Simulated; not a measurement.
**Ge₂Pt under strain — ⁷³Ge nuclear quadrupole resonance**

Cell: an entry of the Crystallography Open Database (COD), relaxed with PBE at fixed cell and then changed (z stretched by 1 %, ions relaxed).

```
CELL_PARAMETERS angstrom
5.77900 0.00000 0.00000
0.00000 6.19700 0.00000
0.00000 0.00000 2.94314
ATOMIC_POSITIONS crystal
Ge 0.16689 0.62779 0.00000
Ge 0.83311 0.37221 0.00000
Ge 0.33311 0.12779 0.50000
Ge 0.66689 0.87221 0.50000
Pt 0.00000 0.00000 0.00000
Pt 0.50000 0.50000 0.50000
```

Sites (sets of like atoms) are named by element and the number of their first atom in this list.

All values are calculated (DFT, PBE, plane waves and PAW, scalar-relativistic, 420 eV cutoff, Γ-centred 8×8×16 k-points, Fermi–Dirac smearing 0.05 eV), not measured.

⁷³Ge: I = 9/2, Q = -196.0 mb (year-2017 value). Static lattice, zero field.

**Question.** Predict the zero-field ⁷³Ge lines of each site.

**Answer.** For I = 9/2 and η = 0 the lines are |C_Q|/24 times 1, 2, 3 and 4; η shifts the lowest up most. At large η the states mix, and weaker lines appear at sums of the main ones; lines under 5 % of the strongest are left out.

```tsv
site	atoms	V_zz (10²¹ V/m²)	C_Q (MHz)	η	line frequencies (MHz)
Ge	1, 2, 3, 4	9.51	-45.1	0.67	3.74, 5.13, 5.17, 7.23, 8.87
```

The run finds no gap above 0.1 eV (a metal, or nearly one), so the gradients can move by 10 % or more with the k-mesh. Without spin–orbit coupling the gradients at and beside Pt can be off by some per cent, at some sites by more.

The relaxation (3 steps) took 45 s of wall time (45 s of CPU time) and 1.3 GiB at its peak, on 1 thread of AMD EPYC 9R45 (Zen 5) (x86_64; 16 cores open to the job, memory cap 3.0 GiB, no GPU), a shared host with a load of 0.1 a core.
